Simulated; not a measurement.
## YbSnO4: input and output

input.yaml

```yaml
crystal:
  lattice:
    - [5.501096, 0.0, 0.0]
    - [0.0, 5.65516, 0.0]
    - [-0.61837, 0.0, 5.27186]
  atoms:
    - { symbol: Sn, position: [0.25, 0.3086, 0.0] }
    - { symbol: Sn, position: [0.75, 0.6914, 0.0] }
    - { symbol: O, position: [0.4943, 0.4363, 0.2708] }
    - { symbol: O, position: [0.0057, 0.4363, 0.7292] }
    - { symbol: O, position: [0.5057, 0.5637, 0.7292] }
    - { symbol: O, position: [0.9943, 0.5637, 0.2708] }
    - { symbol: O, position: [0.1031, 0.0862, 0.2539] }
    - { symbol: O, position: [0.3969, 0.0862, 0.7461] }
    - { symbol: O, position: [0.8969, 0.9138, 0.7461] }
    - { symbol: O, position: [0.6031, 0.9138, 0.2539] }
    - { symbol: Yb, position: [0.25, 0.7651, 0.5] }
    - { symbol: Yb, position: [0.75, 0.2349, 0.5] }
kpoints:
  mp_grid: { grid: [4, 3, 4], shift: [0, 0, 0] }
  band_path:
    path:
      - [0.0, 0.0, 0.0]
      - [0.0, -0.5, 0.0]
      - [0.5, -0.5, 0.0]
      - [0.5, 0.0, 0.0]
      - [0.0, 0.0, 0.0]
      - [0.5, 0.0, -0.5]
      - [0.5, -0.5, -0.5]
      - [0.0, -0.5, 0.0]
      - [0.0, -0.5, -0.5]
      - [0.0, 0.0, -0.5]
      - [0.0, 0.0, 0.0]
    npoints: 6
magnetization:
  spin_polarized: false
scf:
  occupations: { method: fermi_dirac }
  lower_state_search: "off"
  max_iter: 200
hamiltonian:
  pseudopotentials: { kind: paw }
  xc: pbe
  hubbard:
    projectors: all-electron-ortho-atomic
    sites: [{ species: Yb, l: f, u_eff: 3.31 }]
basis:
  ecutwfc: 420
  fft_grid_basis: typed
output:
  forces: true
  stress: true
  eigenvalues: true
  bader: true
  populations: true
  elf: true
  write_potential: true
  volumetric_format: npy
  dos:
    e_range: [-12, 8]
    de: 0.05
    projected: { site_lists: { O: [O], Sn: [Sn], Yb: [Yb] } }
checkpoint:
  read: saved_state
```

The run starts from an earlier solution of this cell. 

Parts of the output:

```
Sn: projections on atomic orbitals take those of the free atom [Kr] 4d10 5s2 5p2, of charge +0.00 (hamiltonian.pseudopotentials.projection_atoms); the dataset's partial waves leave at most 5.0e-6 of an orbital's norm unspanned inside its sphere
O: projections on atomic orbitals take those of the free atom [He] 2s2 2p4, of charge +0.00 (hamiltonian.pseudopotentials.projection_atoms); the dataset's partial waves leave at most 1.9e-8 of an orbital's norm unspanned inside its sphere
Yb: projections on atomic orbitals take those of the free atom [Kr 4d10] 4f14 5s2 5p6 5d0 6s2, of charge +0.00 (hamiltonian.pseudopotentials.projection_atoms); the dataset's partial waves leave at most 1.5e-4 of an orbital's norm unspanned inside its sphere
Pseudopotentials: kind: paw
Pseudopotential: Sn, paw, valence charge 14, recommended cutoff 420 eV (normal), Sn.paw
Pseudopotential: O, paw, valence charge 6, recommended cutoff 420 eV (normal), O.paw
Pseudopotential: Yb, paw, valence charge 24, recommended cutoff 420 eV (normal), Yb.paw
Functional definition: PBE
  exchange = pbe_x(kappa = kappa, mu = beta*pi^2/3)
  correlation = pbe_c(beta = beta)
Crystal: 12 atoms, lattice volume = 164.005 Å³
Basis set: ecut = 420 eV, 3195 PW (Γ), exchange–correlation on 80×80×72 points (8 copies of the dense FFT grid, shifted against one another)
Bands: 75, of which v1, the nominal top of the filled ones, is band 62 counted from 1 (61 counted from 0)
Symmetry: 4 space group operations
Space group: P2/c (ITA 13), of the structure as read, at distance tolerance 5.5e-5 Å
k-points: 20 of 48
Initial density: read from a saved state, or passed on in memory by an earlier SCF of this step, an earlier step, the calling program or the single point that the run made first
Functional: x = pbe(κ = 0.804, μ = 0.2195), c = pbe(β = 0.0667)
SCF iter   1: F=—  Δρ=6.06e-3  dr2=1.15e-2
SCF iter   2: F=—  Δρ=3.84e-2  dr2=2.47e0  recentre
SCF iter   3: F=—  Δρ=5.85e-3  dr2=1.84e-2  defer=111
SCF iter   4: F=—  Δρ=4.88e-3  dr2=3.20e-3  defer=111
SCF iter   5: F=—  Δρ=3.78e-3  dr2=2.03e-3  defer=111
SCF iter   6: F=—  Δρ=1.04e-3  dr2=4.25e-4  defer=111
SCF iter   7: F=—  Δρ=3.46e-4  dr2=1.67e-4  defer=111
SCF iter   8: F=—  Δρ=6.99e-4  dr2=8.16e-4  defer=111  recentre
SCF iter   9: F=—  Δρ=6.36e-4  dr2=7.34e-4  defer=111
SCF iter  10: F=—  Δρ=1.48e-4  dr2=3.45e-5  defer=111
SCF iter  11: F=—  Δρ=1.95e-4  dr2=5.04e-5  defer=111
SCF iter  12: F=—  Δρ=1.72e-4  dr2=4.36e-5  defer=111
SCF iter  13: F=—  Δρ=7.70e-5  dr2=8.18e-6  defer=111
SCF iter  14: F=—  Δρ=6.14e-5  dr2=5.56e-6  defer=111
SCF iter  15: F=—  Δρ=2.79e-5  dr2=6.02e-7  defer=111
SCF iter  16: F=—  Δρ=2.03e-5  dr2=5.15e-7  defer=111
SCF iter  17: F=—  Δρ=1.41e-5  dr2=1.96e-7  defer=111
SCF iter  18: F=-44176.1721 eV  Δρ=8.14e-6  dr2=4.60e-8
Free energy (F): -44176.1721 eV
Harris-Foulkes:  -44176.1721 eV  (|F-HF|=4.66e-9)
Internal energy: -44175.6847 eV  (E = F + TS)
E sigma→0 (E₀):  -44175.9284 eV
Entropy (-TS):   -0.4874 eV (-40.617 meV/atom)
Fermi energy:    8.4996 eV
--- Per-component energies (eV) ---
  E_band       = -197.1770
  E_kinetic    = 2498.3410
  E_local      = -16525.8506  (includes V_loc(G=0)·N_el)
  E_nonlocal   = 1358.9785
  E_hartree    = 7297.3676
  E_xc         = -1685.4687
  E_vxc        = -1357.8673  (∫ρ·V_xc dr)
  E_hubbard    = 1.7661  (on-site DFT+U / exact-exchange correction)
  E_vhub       = -40.4599  (the Hubbard potential's part of the band-sum identity)
  E_paw        = -24221.7415  (= ΣΔE_a)
  E_vpaw       = -725.0731  (= ΣTr[D̂ρ^β])
  E_aug_tail   = 0.0191  (compensation charges beyond the density's cutoff)
  E_ewald      = -12899.0962
  E_smearing   = -0.4874  (= −TS)
--- Forces (eV/Å), atoms counted from 1 ---
  atom   1  Sn     0.0000    -1.4485     0.0000
  atom   2  Sn     0.0000     1.4485     0.0000
  atom   3  O     -0.4101     1.0714    -1.8720
  atom   4  O      0.4101     1.0714     1.8720
  atom   5  O      0.4101    -1.0714     1.8720
  atom   6  O     -0.4101    -1.0714    -1.8720
  atom   7  O     -0.3554    -0.0630    -0.2576
  atom   8  O      0.3554    -0.0630     0.2576
  atom   9  O      0.3554     0.0630     0.2576
  atom  10  O     -0.3554     0.0630    -0.2576
  atom  11  Yb     0.0000     1.9306     0.0000
  atom  12  Yb     0.0000    -1.9306     0.0000
--- Stress (GPa, compression-positive) ---
       -0.2240       0.0000      12.2596
        0.0000      -0.7207       0.0000
       12.2596       0.0000      -0.8273
  P = ⅓ Tr σ = -0.5907 GPa (-5.907 kbar)
--- Bader charges: 12 sites ---
  site symbol  charge [e]  shift [e]
     0     Sn      2.3076     0.0129
     1     Sn      2.3076     0.0129
     2      O     -1.1542     0.0048
     3      O     -1.1541     0.0048
     4      O     -1.1541     0.0048
     5      O     -1.1541     0.0048
     6      O     -1.0147     0.0026
     7      O     -1.0147     0.0026
     8      O     -1.0147     0.0026
     9      O     -1.0147     0.0026
    10     Yb      2.0300     0.0018
    11     Yb      2.0301     0.0018
```

Total energies depend on the potentials used, so only differences within one code and one set of settings carry meaning.

Origin: a known structure type with other elements, at an estimated volume, so it need not be a known compound. Caveats: no spin polarisation, so a magnetic state may lie lower; the k mesh is coarse if the cell is a metal; atoms or cell far from equilibrium.

Time and hardware: the run behind this (12 atoms in its input) needed 2.8 min (wall time) on one thread (processor not recorded). The program was a development build.
